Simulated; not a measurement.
# The perfect (5,0) SiC nanotube

Aim: is the (5,0) SiC nanotube a metal or a semiconductor?

Main program and level: unnamed code; DFT PBE, plane waves, PAW; relaxation of a wire's period, in the first sound run; inputs show where later runs differ.

## (1) The starting structure

The cell holds 20 atoms: 10 Si and 10 C. Cell: a = 11.734 Å, b = 11.493 Å, c = 5.370 Å, α = 90.0°, β = 90.0°, γ = 90.0°. Vacuum lies along a and b. The structure's axis is c.

## (2) Relaxing the period

Band widths follow the bond lengths, so the wire is relaxed first. The atoms and the third cell vector are free; the box across stays fixed as vacuum. A Fermi-Dirac smearing is set since the result may be a metal. The pressure printed is a third of the stress's trace over the whole box, vacuum included; only the stress along the axis is relaxed.

input.yaml reads:

```yaml
crystal:
  lattice:
    - [11.734, 0.0, 0.0]
    - [0.0, 11.493, 0.0]
    - [0.0, 0.0, 5.37]
  atoms:
    - { symbol: Si, position: [0.329912448, 0.626174671, 0.0] }
    - { symbol: Si, position: [0.329912448, 0.373815514, 0.0] }
    - { symbol: Si, position: [0.564990843, 0.70415794, 0.0] }
    - { symbol: Si, position: [0.564990843, 0.295832246, 0.0] }
    - { symbol: Si, position: [0.710277281, 0.499995093, 0.0] }
    - { symbol: C, position: [0.329912448, 0.626174671, 0.333333333] }
    - { symbol: C, position: [0.329912448, 0.373815514, 0.333333333] }
    - { symbol: C, position: [0.564990843, 0.70415794, 0.333333333] }
    - { symbol: C, position: [0.564990843, 0.295832246, 0.333333333] }
    - { symbol: C, position: [0.710277281, 0.499995093, 0.333333333] }
    - { symbol: Si, position: [0.289756264, 0.499995093, 0.5] }
    - { symbol: Si, position: [0.435042702, 0.70415794, 0.5] }
    - { symbol: Si, position: [0.435042702, 0.295832246, 0.5] }
    - { symbol: Si, position: [0.670121097, 0.626174671, 0.5] }
    - { symbol: Si, position: [0.670121097, 0.373815514, 0.5] }
    - { symbol: C, position: [0.289756264, 0.499995093, 0.833333333] }
    - { symbol: C, position: [0.435042702, 0.70415794, 0.833333333] }
    - { symbol: C, position: [0.435042702, 0.295832246, 0.833333333] }
    - { symbol: C, position: [0.670121097, 0.626174671, 0.833333333] }
    - { symbol: C, position: [0.670121097, 0.373815514, 0.833333333] }
kpoints:
  mp_grid: { grid: [1, 1, 15] }
scf:
  occupations: { method: fermi_dirac, width: 0.05 }
hamiltonian:
  xc: pbe
relax:
  cell: { fix: [a, b, alpha, beta, gamma] }
  max_steps: 45
  f_tol: 0.03
```

Command:

```console
dft run input.yaml --threads 4 --pin off --max-ram 16384MiB --backend cpu --events-out ev --progress --plain --runs-dir out
```

Numbers of over 12 decimals in the logs are rounded to 6 here.

The program printed:

```text
Engine: dft, aarch64-unknown-linux-gnu
Pseudopotentials: kind: paw
Pseudopotential: Si, paw, valence charge 4, recommended cutoff 420 eV (normal), Si.paw
Pseudopotential: C, paw, valence charge 4, recommended cutoff 420 eV (normal), C.paw
Functional definition: PBE
  parameter kappa = 0.804
  parameter beta = 0.066725
  exchange = pbe_x(kappa = kappa, mu = beta*pi^2/3)
  correlation = pbe_c(beta = beta)
Crystal: 20 atoms, lattice volume = 724.192 Å³
Basis set: ecut = 420 eV, 14137 PW (Γ), exchange–correlation on 160×160×72 points (8 copies of the dense FFT grid, shifted against one another)
Bands: 60, of which v1, the nominal top of the filled ones, is band 40 counted from 1 (39 counted from 0)
Symmetry: 4 space group operations
Space group: Pmc21 (ITA 26), of the structure as read, at distance tolerance 9.0e-5 Å
k-points: 8 of 15 (time reversal used)
Non-local potential: Si, projectors of the file, l = 0: 2, l = 1: 2, l = 2: 2
Non-local potential: C, projectors of the file, l = 0: 2, l = 1: 2, l = 2: 1
PAW form: soft (Blöchl's): semilocal exchange-correlation on the pseudo side does not see the compensation charge
PAW one-centre angular grid: Si, 110 points (default); XC on 64 Gauss nodes
PAW one-centre angular grid: C, 110 points (default); XC on 64 Gauss nodes
Initial density: superposition of atomic densities (neutral atoms: chi_scale 0, normalization atom), corrected by the library's trained network
Initial wavefunctions: pseudopotential atomic-orbital guess
Functional: x = pbe(κ = 0.804, μ = 0.219515), c = pbe(β = 0.066725)
SCF iter   1: F=—  HF=-8855.175444 eV  |F-HF|=—  |Δ(HF+E_count)|=         —  Δρ=3.28e-3  dr2=6.82e-2  ethr=1.77e-3  ⟨swp⟩=10.1  Hψ=3055  notcnv=0  defer=50
preconditioner: auto → LDOS  [metal: Δε(μ)=0.067 eV  Ē_g=9.726 eV  σ=0.050 eV  W_gap=0.32  n_scr=78 (ndim 8)  ℏωp=12.3 eV  f_vac=0.526  D(μ)=5.18/eV (n_scr^D=12)  β→1.0]
SCF iter   2: F=—  HF=-8855.186329 eV  |F-HF|=—  |Δ(HF+E_count)|=   1.09e-2  Δρ=1.16e-3  dr2=1.14e-2  ethr=8.52e-5  ⟨swp⟩=2.2  Hψ=924  notcnv=0  defer=103
SCF iter   3: F=—  HF=-8855.185041 eV  |F-HF|=—  |Δ(HF+E_count)|=   1.29e-3  Δρ=3.40e-4  dr2=9.97e-4  ethr=1.42e-5  ⟨swp⟩=2.0  Hψ=716  notcnv=0  defer=103
SCF iter   4: F=—  HF=-8855.185046 eV  |F-HF|=—  |Δ(HF+E_count)|=   4.86e-6  Δρ=5.82e-5  dr2=3.77e-5  ethr=1.25e-6  ⟨swp⟩=2.0  Hψ=682  notcnv=0  defer=103
SCF iter   5: F=—  HF=-8855.185641 eV  |F-HF|=—  |Δ(HF+E_count)|=   5.95e-4  Δρ=1.84e-5  dr2=3.12e-6  ethr=4.72e-8  ⟨swp⟩=2.0  Hψ=684  notcnv=0  defer=103
SCF iter   6: F=—  HF=-8855.185642 eV  |F-HF|=—  |Δ(HF+E_count)|=   6.59e-7  Δρ=3.73e-6  dr2=1.74e-7  ethr=3.90e-9  ⟨swp⟩=2.0  Hψ=675  notcnv=0  defer=103
SCF iter   7: F=-8855.185642 eV  HF=-8855.185642 eV  |F-HF|=8.04e-10  |Δ(HF+E_count)|=   8.06e-8  Δρ=1.16e-6  dr2=1.36e-8  ethr=1.25e-10  ⟨swp⟩=5.0  Hψ=1680  notcnv=0
SCF 1 converged in 7 iterations: F = -8855.185642 eV  dr2 = 1.36e-8
  greatest PAW one-centre occupation: 0.657 electrons in one spin orbital (limit 2), on the C atom at site 15 (counted from 0), in its partial waves of l = 0
relax step   1: F+E_penalty+E_count = -8855.18564209 eV  Δ(F+E_penalty+E_count) = +0.000e0 eV  max|allowed force component| = 1.434e0 eV/Å  Δτ_max = 0.0000 Å  P = +2.181 GPa  Ω = 724.192 Å³  fix = [a, b, alpha, beta, gamma]  reactions: a +3.180, b +3.184 GPa  (7 SCF iters, dr2 threshold 1.00e-7 eV, accepted)
Crystal: 20 atoms, lattice volume = 718.071 Å³
Basis set: ecut = 420 eV, 14037 PW (Γ), exchange–correlation on 160×160×72 points (8 copies of the dense FFT grid, shifted against one another)
Initial density: handed on by an earlier stage of this run
Initial wavefunctions: those handed on with the density
iter 1 solved again at ethr=2.40e-3 eV; its pass at ethr=3.10e-3 eV (dr2=1.92e0 eV) is discarded
SCF iter   1: F=—  HF=-8856.782578 eV  |F-HF|=—  |Δ(HF+E_count)|=         —  Δρ=1.17e-2  dr2=1.92e0  ethr=2.40e-3  ⟨swp⟩=3.2  Hψ=2179  notcnv=0
preconditioner: auto → Resta (q_TF=auto, 1.893 Å⁻¹)  ε∞=2.6  [insulator: Δε(μ)=0.275 eV  Ē_g=9.737 eV  σ=0.050 eV  W_gap=0.86  n_scr=78 (ndim 8)  ℏωp=12.4 eV  f_vac=0.513  D(μ)=0.99/eV (n_scr^D=0)  ε∞_Penn≈2.6  vacuum switching on, ρ_ref=6.9e-3 e/Å³]
SCF iter   2: F=—  HF=-8856.261499 eV  |F-HF|=—  |Δ(HF+E_count)|=   5.21e-1  Δρ=3.59e-3  dr2=6.07e-2  ethr=2.40e-3  ⟨swp⟩=3.6  Hψ=968  notcnv=0  defer=14
preconditioner: auto → LDOS  [insulator: Δε(μ)=0.162 eV  Ē_g=9.796 eV  σ=0.050 eV  W_gap=0.62  n_scr=78 (ndim 8)  ℏωp=12.4 eV  f_vac=0.516  D(μ)=2.36/eV (n_scr^D=8)  ε∞_Penn≈2.6  β→1.0]
SCF iter   3: F=—  HF=-8856.246743 eV  |F-HF|=—  |Δ(HF+E_count)|=   1.48e-2  Δρ=8.48e-4  dr2=4.70e-3  ethr=7.59e-5  ⟨swp⟩=3.8  Hψ=1014  notcnv=0  defer=43
SCF iter   4: F=—  HF=-8856.246723 eV  |F-HF|=—  |Δ(HF+E_count)|=   2.03e-5  Δρ=3.25e-4  dr2=9.02e-4  ethr=5.88e-6  ⟨swp⟩=2.0  Hψ=811  notcnv=0  defer=53
SCF iter   5: F=—  HF=-8856.247160 eV  |F-HF|=—  |Δ(HF+E_count)|=   4.37e-4  Δρ=8.52e-5  dr2=5.92e-5  ethr=1.13e-6  ⟨swp⟩=2.5  Hψ=674  notcnv=0  defer=53
SCF iter   6: F=—  HF=-8856.247169 eV  |F-HF|=—  |Δ(HF+E_count)|=   8.78e-6  Δρ=1.87e-5  dr2=2.70e-6  ethr=7.40e-8  ⟨swp⟩=2.5  Hψ=752  notcnv=0  defer=53
SCF iter   7: F=-8856.247170 eV  HF=-8856.247170 eV  |F-HF|=5.89e-10  |Δ(HF+E_count)|=   1.87e-6  Δρ=2.89e-6  dr2=8.13e-8  ethr=2.50e-9  ⟨swp⟩=5.0  Hψ=1668  notcnv=0
SCF 2 converged in 7 iterations: F = -8856.247170 eV  dr2 = 8.13e-8
  greatest PAW one-centre occupation: 0.652 electrons in one spin orbital (limit 2), on the C atom at site 15 (counted from 0), in its partial waves of l = 0
relax step   2: F+E_penalty+E_count = -8856.24717040 eV  Δ(F+E_penalty+E_count) = -1.062e0 eV  max|allowed force component| = 4.577e-1 eV/Å  Δτ_max = 0.1158 Å  P = +0.555 GPa  Ω = 718.071 Å³  energy of the carried Pulay correction = +2.905e-3 eV  fix = [a, b, alpha, beta, gamma]  reactions: a +0.994, b +0.987 GPa  (7 SCF iters, dr2 threshold 2.00e-6 eV, accepted)
Crystal: 20 atoms, lattice volume = 713.781 Å³
Basis set: ecut = 420 eV, 13961 PW (Γ), exchange–correlation on 160×160×72 points (8 copies of the dense FFT grid, shifted against one another)
iter 1 solved again at ethr=5.30e-4 eV; its pass at ethr=3.10e-3 eV (dr2=4.24e-1 eV) is discarded
SCF iter   1: F=—  HF=-8856.479839 eV  |F-HF|=—  |Δ(HF+E_count)|=         —  Δρ=5.35e-3  dr2=4.30e-1  ethr=5.30e-4  ⟨swp⟩=4.8  Hψ=2236  notcnv=0  defer=1
preconditioner: auto → Resta (q_TF=auto, 1.894 Å⁻¹)  ε∞=2.6  [insulator: Δε(μ)=0.284 eV  Ē_g=9.792 eV  σ=0.050 eV  W_gap=0.87  n_scr=78 (ndim 8)  ℏωp=12.4 eV  f_vac=0.515  D(μ)=0.90/eV (n_scr^D=0)  ε∞_Penn≈2.6  vacuum switching on, ρ_ref=7.0e-3 e/Å³]
[...]
SCF iter   6: F=-8856.364157 eV  HF=-8856.364157 eV  |F-HF|=1.92e-7  |Δ(HF+E_count)|=   2.49e-6  Δρ=5.31e-6  dr2=1.80e-7  ethr=2.50e-9  ⟨swp⟩=5.0  Hψ=1754  notcnv=0
SCF 3 converged in 6 iterations: F = -8856.364157 eV  dr2 = 1.80e-7
  greatest PAW one-centre occupation: 0.653 electrons in one spin orbital (limit 2), on the C atom at site 15 (counted from 0), in its partial waves of l = 0
relax step   3: F+E_penalty+E_count = -8856.36415724 eV  Δ(F+E_penalty+E_count) = -1.170e-1 eV  max|allowed force component| = 8.532e-2 eV/Å  Δτ_max = 0.0549 Å  P = +0.071 GPa  Ω = 713.781 Å³  energy of the carried Pulay correction = +4.956e-3 eV  fix = [a, b, alpha, beta, gamma]  reactions: a +0.083, b +0.099 GPa  (6 SCF iters, dr2 threshold 2.00e-6 eV, accepted)
[...]
relax step   4: F+E_penalty+E_count = -8856.36878359 eV  Δ(F+E_penalty+E_count) = -4.626e-3 eV  max|allowed force component| = 3.054e-2 eV/Å  Δτ_max = 0.0126 Å  P = -0.026 GPa  Ω = 714.139 Å³  energy of the carried Pulay correction = +4.785e-3 eV  fix = [a, b, alpha, beta, gamma]  reactions: a -0.026, b -0.029 GPa  (5 SCF iters, dr2 threshold 4.55e-7 eV, accepted)
[...]
relax step   5: F+E_penalty+E_count = -8856.36794969 eV  Δ(F+E_penalty+E_count) = +8.339e-4 eV  max|allowed force component| = 4.829e-2 eV/Å  Δτ_max = 0.0033 Å  P = -0.036 GPa  Ω = 714.934 Å³  energy of the carried Pulay correction = +4.404e-3 eV  fix = [a, b, alpha, beta, gamma]  (5 SCF iters, dr2 threshold 5.83e-8 eV, rejected (line search))
[...]
relax step   6: F+E_penalty+E_count = -8856.36896013 eV  Δ(F+E_penalty+E_count) = -1.765e-4 eV  max|allowed force component| = 2.165e-3 eV/Å  Δτ_max = 0.0022 Å  P = -0.004 GPa  Ω = 714.250 Å³  energy of the carried Pulay correction = +4.731e-3 eV  fix = [a, b, alpha, beta, gamma]  reactions: a -0.014, b -0.007 GPa  (7 SCF iters, accepted)
Initial wavefunctions: pseudopotential atomic-orbital guess (no wavefunctions were taken with the density)
iter 1 solved again at ethr=8.11e-8 eV; its pass at ethr=3.10e-3 eV (dr2=6.49e-5 eV) is discarded
SCF iter   1: F=—  HF=-8856.364130 eV  |F-HF|=—  |Δ(HF+E_count)|=         —  Δρ=3.65e-5  dr2=1.36e-6  ethr=8.11e-8  ⟨swp⟩=8.5  Hψ=5334  notcnv=0  defer=1
preconditioner: auto → LDOS  [insulator: Δε(μ)=0.234 eV  Ē_g=9.808 eV  σ=0.050 eV  W_gap=0.79  n_scr=78 (ndim 8)  ℏωp=12.4 eV  f_vac=0.515  D(μ)=1.35/eV (n_scr^D=4)  ε∞_Penn≈2.6  β→1.0]
SCF iter   2: F=—  HF=-8856.364612 eV  |F-HF|=—  |Δ(HF+E_count)|=   4.81e-4  Δρ=8.27e-6  dr2=4.97e-7  ethr=1.70e-9  ⟨swp⟩=3.1  Hψ=1055  notcnv=0
SCF iter   3: F=—  HF=-8856.364611 eV  |F-HF|=—  |Δ(HF+E_count)|=   9.85e-8  Δρ=3.12e-6  dr2=8.06e-8  ethr=6.21e-10  ⟨swp⟩=2.0  Hψ=763  notcnv=0
SCF iter   4: F=—  HF=-8856.364611 eV  |F-HF|=—  |Δ(HF+E_count)|=   1.39e-8  Δρ=6.80e-7  dr2=3.57e-9  ethr=1.01e-10  ⟨swp⟩=2.5  Hψ=702  notcnv=0
SCF iter   5: F=-8856.364611 eV  HF=-8856.364611 eV  |F-HF|=1.51e-10  |Δ(HF+E_count)|=  6.29e-10  Δρ=1.20e-7  dr2=1.85e-10  ethr=1.00e-12  ⟨swp⟩=3.8  Hψ=2029  notcnv=0
SCF 7 converged in 5 iterations: F = -8856.364611 eV  dr2 = 1.85e-10
relax step   7: F+E_penalty+E_count = -8856.36461146 eV  Δ(F+E_penalty+E_count) = +4.349e-3 eV  max|allowed force component| = 2.187e-3 eV/Å  Δτ_max = 0.0000 Å  P = -0.013 GPa  Ω = 714.250 Å³  fix = [a, b, alpha, beta, gamma]  reactions: a -0.019, b -0.011 GPa  stress off target by 8.44e-3 GPa on what of the cell is left free  SCF on the basis re-selected at this cell (its energy is not comparable with the rows above)  (5 SCF iters)
basis re-selected at this cell: Δ(F+E_penalty+E_count) = +4.349e-3 eV, ΔP = -0.009 GPa vs the last step (what re-selecting the basis moved, of the pressure what is left beyond the Pulay correction that the steps carried, after the strain that the cell walked since its last selection, with what the two solves' SCF thresholds leave and, on support functions, any second-order correction that the steps lacked; it is no m [...]
SCF converged after 5 iterations
Free energy (F): -8856.364611 eV
Harris-Foulkes:  -8856.364611 eV  (|F-HF|=1.51e-10)
Internal energy: -8856.350213 eV  (E = F + TS)
E sigma→0 (E₀):  -8856.357412 eV
Entropy (-TS):   -0.014398 eV (-0.720 meV/atom)
Fermi energy:    -0.637546 eV
--- Per-component energies (eV) ---
  E_band       = -525.995246
  E_kinetic    = 1313.877130
  E_local      = -9837.658976  (includes V_loc(G=0)·N_el)
  E_nonlocal   = 524.757043
  E_hartree    = 4313.421080
  E_xc         = -1033.928875
  E_vxc        = -1063.945720  (∫ρ·V_xc dr)
  E_paw        = -6119.010983  (= ΣΔE_a)
  E_vpaw       = -89.866716  (= ΣTr[D̂ρ^β])
  E_aug_tail   = 0.000141  (compensation charges beyond the density's cutoff)
  E_ewald      = 1982.193226
  E_smearing   = -0.014398  (= −TS)
  E_closure    = 0.000000  (closes the sum)
  Σ components = -8856.364611   (vs F -8856.364611, Δ=0.00e0)
--- Forces (eV/Å), atoms counted from 1 ---
  atom   1  Si     0.00120652    -0.00118472     0.00052587
  atom   2  Si     0.00120652     0.00118472     0.00052587
  atom   3  Si    -0.00010639    -0.00076945    -0.00009802
  atom   4  Si    -0.00010639     0.00076945    -0.00009802
  atom   5  Si    -0.00218690    -0.00000000     0.00079164
  atom   6  C      0.00031444     0.00020019    -0.00052258
  atom   7  C      0.00031444    -0.00020019    -0.00052258
  atom   8  C     -0.00030141    -0.00015260     0.00012326
  atom   9  C     -0.00030141     0.00015260     0.00012326
  atom  10  C     -0.00019575     0.00000000    -0.00082972
  atom  11  Si     0.00218690    -0.00000000     0.00079164
  atom  12  Si     0.00010639    -0.00076945    -0.00009802
  atom  13  Si     0.00010639     0.00076945    -0.00009802
  atom  14  Si    -0.00120652    -0.00118472     0.00052587
  atom  15  Si    -0.00120652     0.00118472     0.00052587
  atom  16  C      0.00019575     0.00000000    -0.00082972
  atom  17  C      0.00030141    -0.00015260     0.00012326
  atom  18  C      0.00030141     0.00015260     0.00012326
  atom  19  C     -0.00031444     0.00020019    -0.00052258
  atom  20  C     -0.00031444    -0.00020019    -0.00052258
  max |Σ_I F_I| component: 3.80e-5 eV/Å
--- Stress (GPa, compression-positive) ---
       -0.018563       0.000000      -0.000000
        0.000000      -0.010808       0.000000
       -0.000000       0.000000      -0.008438
  P = ⅓ Tr σ = -0.0126 GPa (-0.126 kbar)
--- Relaxed structure (6 steps of the walk, 5 accepted, 1 SCFs on fresh bases) ---
  F+E_penalty+E_count = -8856.36461146 eV   max|allowed force component| = 2.187e-3 eV/Å   (the final SCF, on the basis selected at the relaxed cell)
  cell:  # Å, volume = 714.2502 Å³
    - [11.734, 0, 0]
    - [0, 11.493, 0]
    - [0, 0, 5.296279]
  atoms:
    - { symbol: Si, position: [0.330713, 0.625842, -0.00118425] }
    - { symbol: Si, position: [0.330713, 0.374158, -0.00118425] }
    - { symbol: Si, position: [0.564757, 0.703765, -0.00117367] }
    - { symbol: Si, position: [0.564757, 0.296235, -0.00117367] }
    - { symbol: Si, position: [0.709188, 0.5, -0.00125037] }
    - { symbol: C, position: [0.318823, 0.634562, 0.334549] }
    - { symbol: C, position: [0.318823, 0.365438, 0.334549] }
    - { symbol: C, position: [0.569333, 0.718068, 0.334475] }
    - { symbol: C, position: [0.569333, 0.281932, 0.334475] }
    - { symbol: C, position: [0.723667, 0.5, 0.334584] }
    - { symbol: Si, position: [0.290846, 0.5, 0.498750] }
    - { symbol: Si, position: [0.435276, 0.703765, 0.498826] }
    - { symbol: Si, position: [0.435276, 0.296235, 0.498826] }
    - { symbol: Si, position: [0.669320, 0.625842, 0.498816] }
    - { symbol: Si, position: [0.669320, 0.374158, 0.498816] }
    - { symbol: C, position: [0.276366, 0.5, 0.834584] }
    - { symbol: C, position: [0.430701, 0.718068, 0.834475] }
    - { symbol: C, position: [0.430701, 0.281932, 0.834475] }
    - { symbol: C, position: [0.681211, 0.634562, 0.834549] }
    - { symbol: C, position: [0.681211, 0.365438, 0.834549] }
```

Run time: 57 s. Hardware: 4 threads of Arm Neoverse V1, shared host; peak memory 1.2 GiB.

The steps of the relaxation:

```csv
step,energy less that of the first step (eV),largest force component (eV/Å),pressure (GPa),volume (Å³)
1,0.0000,1.4338,2.18,724.19
2,-1.0615,0.4577,0.55,718.07
3,-1.1785,0.0853,0.07,713.78
4,-1.1831,0.0305,-0.03,714.14
5,-1.1823,0.0483,-0.04,714.93
6,-1.1833,0.0022,0.00,714.25
7*,-1.1790,0.0022,-0.01,714.25
```

Relaxation steps marked * repeat the geometry before them on a plane-wave basis chosen anew for their cell, so energy and pressure can jump there. Relaxation step 5 was tried and not accepted.

Forces are held to the 4 operations that the run works with; a distortion that breaks them can't arise in this run.

```csv
cell as run,before,after,change
c (Å),5.370,5.296,-1.4 %
```

The atoms that moved most (Å, along periodic axes as changes of fractional coordinates times the final cell, across vacuum about the mean position):

```csv
atom,dx,dy,dz,length
C18,-0.051,-0.160,0.006,0.168
C9,0.051,-0.160,0.006,0.168
C17,-0.051,0.160,0.006,0.168
C8,0.051,0.160,0.006,0.168
C19,0.130,0.096,0.006,0.162
C6,-0.130,0.096,0.006,0.162
C20,0.130,-0.096,0.006,0.162
C7,-0.130,-0.096,0.006,0.162
```

The relaxed structure:

```cif
data_structure
_symmetry_space_group_name_H-M 'P 1'
_symmetry_Int_Tables_number 1
_cell_length_a 11.7340
_cell_length_b 11.4930
_cell_length_c 5.2963
_cell_angle_alpha 90.000
_cell_angle_beta 90.000
_cell_angle_gamma 90.000
_cell_volume 714.25
loop_
_atom_site_label
_atom_site_type_symbol
_atom_site_fract_x
_atom_site_fract_y
_atom_site_fract_z
_atom_site_occupancy
Si1 Si 0.33071 0.62584 0.99882 1
Si2 Si 0.33071 0.37416 0.99882 1
Si3 Si 0.56476 0.70376 0.99883 1
Si4 Si 0.56476 0.29624 0.99883 1
Si5 Si 0.70919 0.50000 0.99875 1
C6 C 0.31882 0.63456 0.33455 1
C7 C 0.31882 0.36544 0.33455 1
C8 C 0.56933 0.71807 0.33448 1
C9 C 0.56933 0.28193 0.33448 1
C10 C 0.72367 0.50000 0.33458 1
Si11 Si 0.29085 0.50000 0.49875 1
Si12 Si 0.43528 0.70376 0.49883 1
Si13 Si 0.43528 0.29624 0.49883 1
Si14 Si 0.66932 0.62584 0.49882 1
Si15 Si 0.66932 0.37416 0.49882 1
C16 C 0.27637 0.50000 0.83458 1
C17 C 0.43070 0.71807 0.83448 1
C18 C 0.43070 0.28193 0.83448 1
C19 C 0.68121 0.63456 0.83455 1
C20 C 0.68121 0.36544 0.83455 1
```

This step gave:

* energy at zero smearing: -8856.3574 eV
* cell length along the wire: 5.296 Å

The cell's length comes to 5.296 Å with spin left out.

(Part 1 of 3 ends here.)

[Logs are printed without paths, hosts, clocks, repeated set-up lines and the standing remarks that a program may print on its own settings, such as how far it seeks lower states.]

[Hosts, paths, dates, database ids (printed as entryN), source tags and the programs' standing remarks are cut or masked in the printed files.]
